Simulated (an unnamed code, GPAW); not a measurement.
## A script for Na₃P (GLLB-SC)

These are simulated results from GPAW 26.7.0, not measurements. The cell was built from a prototype and was relaxed with r2SCAN in plane waves (unnamed code). Not every such cell is a known phase. All runs are without spin polarisation.

The symmetry is Fm-3m (No. 225, cubic); a = 6.916 Å in the conventional setting, 20.68 Å³ an atom. Na has 4 Na at 2.99 Å and 4 P at 2.99 Å; Na has 8 Na at 2.99 Å and 6 P at 3.46 Å; P has 14 Na at 2.99–3.46 Å.

GLLB-SC is a model potential. Its fundamental gap is the Kohn-Sham gap plus a derivative discontinuity, which the script evaluates at the band edges among the listed k points. Its total energy isn't variational and serves nothing here.

run.py reads:

```python
import json
from ase import Atoms
from gpaw import GPAW, PW, FermiDirac

atoms = Atoms(['Na', 'Na', 'Na', 'P'],
              cell=[[-0.0, 3.458122, 3.458122], [3.458122, -0.0, 3.458122], [3.458122, 3.458122, -0.0]],
              scaled_positions=[[0.25, 0.25, 0.25], [0.75, 0.75, 0.75], [0.5, 0.5, 0.5], [-0.0, 0.0, 0.0]],
              pbc=True)
calc = GPAW(mode=PW(400), xc='GLLBSC', kpts={'size': (4, 4, 4), 'gamma': True},
            occupations=FermiDirac(0.02), maxiter=100, legacy_gpaw=True, txt='gpaw.txt')
atoms.calc = calc
res = {'energy': atoms.get_potential_energy(force_consistent=True)}
res['electrons'] = calc.get_number_of_electrons()
res['k'] = calc.get_ibz_k_points().tolist()
res['levels'] = [calc.get_eigenvalues(kpt=i).tolist() for i in range(len(res['k']))]
points = [[0.0, 0.0, 0.0], [0.5, 0.0, 0.5], [0.625, 0.25, 0.625], [0.375, 0.375, 0.75], [0.5, 0.5, 0.5], [0.5, 0.25, 0.75]]
bands = calc.fixed_density(kpts=points, symmetry='off', nbands=round(res['electrons']) // 2 + 6, convergence={'bands': -2}, txt='bands.txt')
res['points'] = [bands.get_eigenvalues(kpt=i).tolist() for i in range(len(points))]
homo, lumo = bands.get_homo_lumo()
potential = calc.hamiltonian.xc.response.calculate_discontinuity_potential(homo, lumo)
res['discontinuity'] = bands.hamiltonian.xc.response.calculate_discontinuity(potential)
json.dump(res, open('results.json', 'w'))
print('free energy (eV):', round(res['energy'], 5))
```

Command: `python run.py`.

The log gpaw.txt, trimmed of paths, versions and times, then the last line on the terminal. An iter line gives the energy in eV and the logarithms of the changes of orbitals (plane waves alone) and density (c: converged):

```
___ ___ ___ _ _ _
 |   |   |_  | | | |

 | | | | | . | | | |

 |__ |  _|___|_____|  26.7.0
 |___|_|

Input parameters:
  kpts: {gamma: True,
         size: (4, 4, 4)}
  maxiter: 100
  mode: {ecut: 400.0,
         name: pw}
  occupations: {fixmagmom: False,
                name: fermi-dirac,
                width: 0.02}
  xc: GLLBSC

System changes: positions, numbers, cell, pbc, initial_charges, initial_magmoms

Initialize ...

species:
  Na:
    name:    Sodium
    Z:       11.0
    valence: 7
    core:    4
    charge:  0.0  # [|e|]
    compensation charges:
      type: gauss
      rc: 0.37  # [Å]
      lmax: 2
    cutoffs:
      filter: 2.17  # [Å]
      core: 2.51  # [Å]
    projectors
    | kind |    occ | energy [eV] | rcut [Å] |

    |------|--------|-------------|----------|

    |   3s |  1.000 |      -3.912 |    1.201 |

    |   2p |  6.000 |     -30.109 |    1.217 |

    |   3p |  0.000 |      -2.230 |    1.217 |

    |    s |        |      23.299 |    1.201 |

    |    d |        |       0.000 |    1.238 |

    Using partial waves for Na as LCAO basis

  P:
    name:    Phosphorus
    Z:       15.0
    valence: 5
    core:    10
    charge:  0.0  # [|e|]
    compensation charges:
      type: gauss
      rc: 0.30  # [Å]
      lmax: 2
    cutoffs:
      filter: 1.69  # [Å]
      core: 1.81  # [Å]
    projectors
    | kind |    occ | energy [eV] | rcut [Å] |

    |------|--------|-------------|----------|

    |   3s |  2.000 |     -16.108 |    0.953 |

    |   3p |  3.000 |      -7.835 |    0.953 |

    |    s |        |      11.103 |    0.953 |

    |    p |        |      19.376 |    0.953 |

    |    d |        |       0.000 |    0.953 |

    Using partial waves for P as LCAO basis

Reference energy: -22508.365353  # eV

Spin-paired calculation

Convergence criteria:
 Maximum [total energy] change in last 3 cyles: 0.0005 eV / valence electron
 Maximum integral of absolute [dens]ity change: 0.0001 electrons / valence electron
 Maximum integral of absolute [eigenst]ate change: 4e-08 eV^2 / valence electron
 Maximum number of scf [iter]ations: 100
 (Square brackets indicate name in SCF output, whereas a 'c' in
 the SCF output indicates the quantity has converged.)

Symmetries present (total): 48

  ( 1  0  0)  ( 1  0  0)  ( 1  0  0)  ( 1  0  0)  ( 1  0 -1)  ( 1  0 -1)
  ( 1  0 -1)  ( 1 -1  0)  ( 0  1  0)  ( 0  0  1)  ( 1  0  0)  ( 1 -1  0)
  ( 1 -1  0)  ( 1  0 -1)  ( 0  0  1)  ( 0  1  0)  ( 1 -1  0)  ( 1  0  0)

  ( 1  0 -1)  ( 1  0 -1)  ( 1 -1  0)  ( 1 -1  0)  ( 1 -1  0)  ( 1 -1  0)
  ( 0  1 -1)  ( 0  0 -1)  ( 1  0  0)  ( 1  0 -1)  ( 0 -1  1)  ( 0 -1  0)
  ( 0  0 -1)  ( 0  1 -1)  ( 1  0 -1)  ( 1  0  0)  ( 0 -1  0)  ( 0 -1  1)

  ( 0  1  0)  ( 0  1  0)  ( 0  1  0)  ( 0  1  0)  ( 0  1 -1)  ( 0  1 -1)
  ( 1  0  0)  ( 0  1 -1)  ( 0  0  1)  (-1  1  0)  ( 1  0 -1)  ( 0  1  0)
  ( 0  0  1)  (-1  1  0)  ( 1  0  0)  ( 0  1 -1)  ( 0  0 -1)  (-1  1  0)

  ( 0  1 -1)  ( 0  1 -1)  ( 0  0  1)  ( 0  0  1)  ( 0  0  1)  ( 0  0  1)
  ( 0  0 -1)  (-1  1  0)  ( 1  0  0)  ( 0  1  0)  ( 0 -1  1)  (-1  0  1)
  ( 1  0 -1)  ( 0  1  0)  ( 0  1  0)  ( 1  0  0)  (-1  0  1)  ( 0 -1  1)

  ( 0  0 -1)  ( 0  0 -1)  ( 0  0 -1)  ( 0  0 -1)  ( 0 -1  1)  ( 0 -1  1)
[... 3 lines left out ...]
  ( 0 -1  1)  ( 0 -1  1)  ( 0 -1  0)  ( 0 -1  0)  ( 0 -1  0)  ( 0 -1  0)
  ( 0 -1  0)  (-1  0  1)  ( 1 -1  0)  ( 0  0 -1)  ( 0 -1  1)  (-1  0  0)
  ( 1 -1  0)  ( 0  0  1)  ( 0 -1  1)  (-1  0  0)  ( 1 -1  0)  ( 0  0 -1)

  (-1  1  0)  (-1  1  0)  (-1  1  0)  (-1  1  0)  (-1  0  1)  (-1  0  1)
  ( 0  1  0)  ( 0  1 -1)  (-1  0  1)  (-1  0  0)  ( 0  0  1)  ( 0 -1  1)
  ( 0  1 -1)  ( 0  1  0)  (-1  0  0)  (-1  0  1)  ( 0 -1  1)  ( 0  0  1)

  (-1  0  1)  (-1  0  1)  (-1  0  0)  (-1  0  0)  (-1  0  0)  (-1  0  0)
  (-1  1  0)  (-1  0  0)  ( 0  0 -1)  ( 0 -1  0)  (-1  1  0)  (-1  0  1)
  (-1  0  0)  (-1  1  0)  ( 0 -1  0)  ( 0  0 -1)  (-1  0  1)  (-1  1  0)

64 k-points: 4 x 4 x 4 Monkhorst-Pack grid + [1/8,1/8,1/8]
8 k-points in the irreducible part of the Brillouin zone
       k-points in crystal coordinates                weights
   0:     0.00000000    0.00000000    0.00000000          1/64
   1:     0.25000000    0.25000000    0.00000000          6/64
   2:     0.25000000    0.25000000    0.25000000          8/64
   3:     0.50000000    0.25000000   -0.25000000          6/64
   4:     0.50000000    0.25000000    0.25000000         12/64
   5:     0.50000000    0.50000000    0.00000000          3/64
   6:     0.50000000    0.50000000    0.25000000         24/64
   7:     0.50000000    0.50000000    0.50000000          4/64

Wave functions: Plane wave expansion
  Cutoff energy: 400.000 eV
  Number of coefficients (min, max): 1459, 1524
  Pulay-stress correction: 0.000000 eV/Ang^3 (de/decut=0.000000)
  Using FFTW library
  ScaLapack parameters: grid=1x1, blocksize=None
  Wavefunction extrapolation:
    Improved wavefunction reuse through dual PAW basis

Occupation numbers: Fermi-Dirac:
  width: 0.0200  # eV

Eigensolver
   Davidson(niter=2)

Densities:
  Coarse grid: 24*24*24 grid
  Fine grid: 48*48*48 grid
  Total Charge: 0.000000

Density mixing:
  Method: separate
  Backend: msr1
  Linear mixing parameter: 0.05
  old densities: 10
  Width of damping distribution: 1.1
  Damping of long wavelength oscillations: 20

Hamiltonian:
  XC and Coulomb potentials evaluated on a 48*48*48 grid
  Using the GLLBSC Exchange-Correlation functional
  External potential:
    NoExternalPotential

XC parameters: GLLBSC functional being used consists of
  -----------------------------------------------------------------------
  | Weight | Module     | Description                                   |

  -----------------------------------------------------------------------
  |  1.000 | SCREENING  | GGA_X_PBE_SOL with 2 nearest neighbor stencil |

  |  1.000 | RESPONSE   | eps=0.0500 eV                                 |

  |  1.000 | XC         | GGA_C_PBE_SOL with 2 nearest neighbor stencil |

  -----------------------------------------------------------------------

Total number of cores used: 1

Number of atoms: 4
Number of atomic orbitals: 25
Number of bands in calculation: 20
Number of valence electrons: 26
Bands to converge: occupied

... initialized

Initializing position-dependent things.

Density initialized from atomic densities
Creating initial wave functions:
  20 bands from LCAO basis set
Positions:
   0 Na     1.729061    1.729061    1.729061    ( 0.0000,  0.0000,  0.0000)
   1 Na     5.187183    5.187183    5.187183    ( 0.0000,  0.0000,  0.0000)
   2 Na     3.458122    3.458122    3.458122    ( 0.0000,  0.0000,  0.0000)
   3 P      0.000000    0.000000    0.000000    ( 0.0000,  0.0000,  0.0000)

Unit cell:
           periodic     x           y           z      points  spacing
  1. axis:    yes   -0.000000    3.458122    3.458122    24     0.1664
  2. axis:    yes    3.458122   -0.000000    3.458122    24     0.1664
  3. axis:    yes    3.458122    3.458122   -0.000000    24     0.1664

  Lengths:   4.890523   4.890523   4.890523
  Angles:   60.000000  60.000000  60.000000

Effective grid spacing dv^(1/3) = 0.1815

iter:   1   -14.270340
iter:   2   -14.762790   -1.42  -1.23
iter:   3   -14.719377   -2.73  -1.12
iter:   4   -13.357132   -2.41  -1.14
iter:   5   -12.502611   -2.73  -1.38
iter:   6   -11.590388   -3.25  -1.63
iter:   7   -11.538268   -4.17  -1.81
iter:   8   -11.657285   -4.47  -1.83
iter:   9   -11.609689   -5.55  -1.75
iter:  10   -11.302939   -3.36  -1.78
iter:  11   -11.234294   -3.69  -2.23
iter:  12   -11.228391   -4.70  -3.58
iter:  13   -11.250085   -5.19  -3.50
iter:  14   -11.235078   -5.68  -3.42
iter:  15   -11.234866   -6.57  -4.25c
iter:  16   -11.235484c  -7.59c -4.16c

Converged after 16 iterations.

Energy contributions relative to reference atoms: (reference = -22508.365353)

Kinetic:        +22.349470
Potential:      -17.455570
External:        +0.000000
XC:             -16.046777
Entropy (-ST):   -0.000000
Local:           -0.082607
SIC:             +0.000000
--------------------------
Free energy:    -11.235484
Extrapolated:   -11.235484

GLLBSC response reference energy: 0.93628 eV (from HOMO)

Showing only first 2 kpts
 Kpt  Band  Eigenvalues  Occupancy
  0    11      0.93627    2.00000
  0    12      0.93627    2.00000
  0    13      2.63554    0.00000
  0    14      6.27414    0.00000

  1    11      0.53940    2.00000
  1    12      0.53940    2.00000
  1    13      4.03445    0.00000
  1    14      5.47041    0.00000

Fermi level: 1.34568

Gap: 1.699 eV
Transition (v -> c):
  (s=0, k=0, n=12, [0.00, 0.00, 0.00]) -> (s=0, k=0, n=13, [0.00, 0.00, 0.00])
No difference between direct/indirect transitions

free energy (eV): -11.23548
```

The gap in the log is over the mesh alone; results.json adds the listed points. GLLB-SC gives a gap of 2.65 eV (1.699 eV Kohn-Sham over the listed points plus 0.952 eV discontinuity). On the same cell, plane-wave PBE (unnamed code, 6×6×6 k points and the special points) gives a gap of 0.69 eV and r2SCAN a gap of 1.31 eV; on shared hosts these took about 1.9 and 4.6 core-seconds on the 4-atom cell. Semilocal gaps usually lie below measured ones.
